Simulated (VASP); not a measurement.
Here is a VASP 6.6.1 calculation.

File INCAR:

```
PREC = Accurate
ENCUT = 520
EDIFF = 1E-7
ISMEAR = 0
SIGMA = 0.01
LREAL = F
LASPH = T
NELM = 80
ALGO = Normal
ISIF = 2
LWAVE = F
LCHARG = F
GGA = PS
NBANDS = 18
```

KPOINTS

```
Automatic mesh
0
Gamma
  6 6 4
```

Contents of POSCAR:

```
LiBr
1.0
    3.8394556950      0.0000000000      0.0000000000
   -1.9197278475      3.3250661685      0.0000000000
    0.0000000000      0.0000000000      6.4260357104
Li Br
2 2
Direct
    0.0000000000      0.0000000000      0.0000000000
    0.0000000000      0.0000000000      0.5000000000
    0.3333333333      0.6666666667      0.2500000000
    0.6666666667      0.3333333333      0.7500000000
```

Potentials or basis: VASP PAW PBE potentials, release 64 (Li_sv, Br).

Launch:

```console
$ cat potpaw_PBE.64/Li_sv/POTCAR potpaw_PBE.64/Br/POTCAR > POTCAR
$ mpirun -np 1 vasp_std > vasp.out
```

Q: What does it give for the band gap on the k mesh?

A: 4.80 eV, direct.

 As with any semilocal functional, this PBEsol gap is likely too small.

Timing: the PBEsol single point behind this (4 atoms in its input) needed 16 s of wall time on one MPI rank of Intel Xeon 6975P-C (Granite Rapids). The host was shared with other jobs.
